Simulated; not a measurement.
ZrS2, CdCl2 type at its r2SCAN+rVV10 geometry. The base run uses HSE06 on a modest mesh; each further run changes one setting, sensibly or not. Doubtful ones may also carry a cap on iterations. All numbers are computed, and spin polarisation is off unless an edit sets a moment.

Base input:
```yaml
crystal:
  lattice:
    - [1.8394582235, 1.0620117005, 5.9893517699]
    - [-1.8394582235, 1.0620117005, 5.9893517699]
    - [0.0, -2.124023401, 5.9893517699]
  atoms:
    - { symbol: Zr, position: [0.0, 0.0, 0.0] }
    - { symbol: S, position: [0.2532313292, 0.2532313292, 0.2532313292] }
    - { symbol: S, position: [0.7467686708, 0.7467686708, 0.7467686708] }
kpoints:
  mp_grid: { grid: [4, 4, 4] }
hamiltonian:
  xc: hse06
scf:
  occupations: { method: fixed }
  n_extra_bands: 4
output:
  forces: true
  stress: true
  eigenvalues: true
  write_density: true
  write_potential: true
  elf: true
  volumetric_format: npy
```

Base results:
```
Basis set: ecut = 420 eV, 1401 PW (Γ), FFT grids on a1−a2, a2, −a2+a3
Symmetry: 12 space group operations
Space group: R-3m (ITA 166)
k-points: 13 of 64
Exchange kernel: α = 0.2500, screened, ω = 0.2079 Å⁻¹, Wigner–Seitz truncation, v(0) = 1027.3974 eV·Å³, q-mesh 4×4×4
hybrid SCF converged: 2 outer / 11 inner (+4 warm-up)
Free energy (F): -5996.230502 eV
Fermi energy:    6.115570 eV
--- Forces (eV/Å), atoms counted from 1 ---
  atom   1  Zr      0.00000      0.00000      0.00000
  atom   2  S       0.00000      0.00000      0.18746
  atom   3  S       0.00000      0.00000    -0.18746
--- Stress (GPa, compression-positive) ---
        0.224331       0.000000       0.000000
        0.000000       0.224331       0.000000
        0.000000       0.000000       0.376474
  P = ⅓ Tr σ = 0.2750 GPa (2.750 kbar)
--- Band table (eV; the first three rows and the last of 13) ---
  k-point 0: bands = […, 1.3652, 3.0117, 3.0117, 6.0328, 6.0328, 6.1156, 8.5697, 8.5697, 9.6307, 12.2288]
  k-point 1: bands = […, 2.0949, 2.7787, 3.2683, 3.4892, 5.1255, 5.6516, 8.5480, 9.8859, 10.3247, 11.7211]
  k-point 2: bands = […, 1.4716, 3.0239, 3.1498, 3.2378, 4.5850, 5.0031, 8.2717, 10.4463, 10.7504, 12.5007]
  k-point 12: bands = […, 2.4814, 3.0606, 3.0606, 4.3496, 5.8983, 5.8983, 8.5916, 8.5916, 9.7352, 12.3518]
```
The gap over this mesh is 1.618 eV.

Command: `dft run input.yaml --threads 4 --pin off --max-ram 3686MiB --backend cpu --events-out ev --progress --plain --runs-dir out`. Wall time 20 s on 4 threads of Arm Neoverse N1 (shared host); peak host memory 0.99 GiB.

**Question.** These lines are set or replaced. What follows?
```yaml
scf:
  exx: { ecutfock_ratio: 2 }
```

**Answer.** Energy, stress and gap stay within 1 meV an atom, 0.1 GPa and 0.005 eV of the base. The result hardly depends on this setting here.

**Question.** Predict the outcome of this edit.
```yaml
hamiltonian:
  xc: { exchange: pbe, correlation: pbe, exx: { coeff: 0.75 } }
```

**Answer.** That is 75 % exact exchange, at all ranges, against HSE06's 25 % screened at 0.208 1/Å. The mean stress moves by -2.1 GPa and the gap on the mesh by +4.031 eV (to 5.649). Totals of different functionals aren't comparable.
```
Basis set: ecut = 420 eV, 1401 PW (Γ), FFT grids on a1−a3, a2−a3, a3
hybrid SCF converged: 3 outer / 20 inner (+5 warm-up)
Free energy (F): -6004.496112 eV
Fermi energy:    3.819955 eV
--- Forces (eV/Å), atoms counted from 1 ---
  atom   1  Zr      0.00000      0.00000      0.00000
  atom   2  S       0.00000      0.00000      0.50671
  atom   3  S       0.00000      0.00000    -0.50671
--- Stress (GPa, compression-positive) ---
       -1.739392       0.000000       0.000000
        0.000000      -1.739392       0.000000
        0.000000       0.000000      -2.142501
  P = ⅓ Tr σ = -1.8738 GPa (-18.738 kbar)
```

**Question.** These lines are set or replaced. What follows?
```yaml
scf:
  occupations: { method: methfessel_paxton, width: 0.5 }
```

**Answer.** Energy, stress and gap stay within 1 meV an atom, 0.1 GPa and 0.005 eV of the base. The term −TS is +2.5 meV an atom, of a sign that arises since this scheme's broadening is partly negative.
```
WARN: on these k-points the computed levels leave a gap of 1.6183 eV at the electron count, 3.2 widths of the methfessel_paxton smearing (0.5000 eV) […]
```

**Question.** Predict the outcome of this edit.
```yaml
hamiltonian:
  xc:
    exchange: pbe
    correlation: pbe
    exx: { coeff: 0.75, omega: 0.2078 }
```

**Answer.** That is 75 % exact exchange, screened with ω = 0.2078 1/Å, against HSE06's 25 % screened at 0.208 1/Å. The mean stress moves by -2.0 GPa and the gap on the mesh by +1.886 eV (to 3.504). Totals of different functionals aren't comparable.
Lines that differ from the base's log, and the results:
```
Basis set: ecut = 420 eV, 1401 PW (Γ), FFT grids on a1−a3, a2−a3, a3
Exchange kernel: α = 0.7500, screened, ω = 0.2078 Å⁻¹, Wigner–Seitz truncation, v(0) = 1028.0467 eV·Å³, q-mesh 4×4×4
hybrid SCF converged: 3 outer / 21 inner (+5 warm-up)
Free energy (F): -6004.128520 eV
Fermi energy:    4.914579 eV
--- Forces (eV/Å), atoms counted from 1 ---
  atom   1  Zr      0.00000      0.00000      0.00000
  atom   2  S       0.00000      0.00000      0.52079
  atom   3  S       0.00000      0.00000    -0.52079
--- Stress (GPa, compression-positive) ---
       -1.638144       0.000000       0.000000
        0.000000      -1.638144       0.000000
        0.000000       0.000000      -2.041247
  P = ⅓ Tr σ = -1.7725 GPa (-17.725 kbar)
```

**Question.** These lines are set or replaced. What follows?
```yaml
hamiltonian:
  xc:
    exchange: pbe
    correlation: pbe
    exx: { coeff: 0.1, omega: 0.2078 }
```

**Answer.** That is 10 % exact exchange, screened with ω = 0.2078 1/Å, against HSE06's 25 % screened at 0.208 1/Å. The mean stress moves by +0.7 GPa and the gap on the mesh by -0.487 eV (to 1.130). Totals of different functionals aren't comparable.
```
Basis set: ecut = 420 eV, 1401 PW (Γ), FFT grids on a1−a3, a2−a3, a3
Exchange kernel: α = 0.1000, screened, ω = 0.2078 Å⁻¹, Wigner–Seitz truncation, v(0) = 1028.0467 eV·Å³, q-mesh 4×4×4
hybrid SCF converged: 2 outer / 10 inner (+4 warm-up)
Free energy (F): -5993.998388 eV
Fermi energy:    6.435379 eV
--- Forces (eV/Å), atoms counted from 1 ---
  atom   1  Zr      0.00000      0.00000      0.00000
  atom   2  S       0.00000      0.00000      0.06792
  atom   3  S       0.00000      0.00000    -0.06792
--- Stress (GPa, compression-positive) ---
        0.946642       0.000000       0.000000
        0.000000       0.946642       0.000000
        0.000000       0.000000       1.179773
  P = ⅓ Tr σ = 1.0244 GPa (10.244 kbar)
```

The program warns that its thresholds are loose for a hybrid's stress.

The meshes of the hybrids are coarse, so their gaps aren't converged to the digits shown.
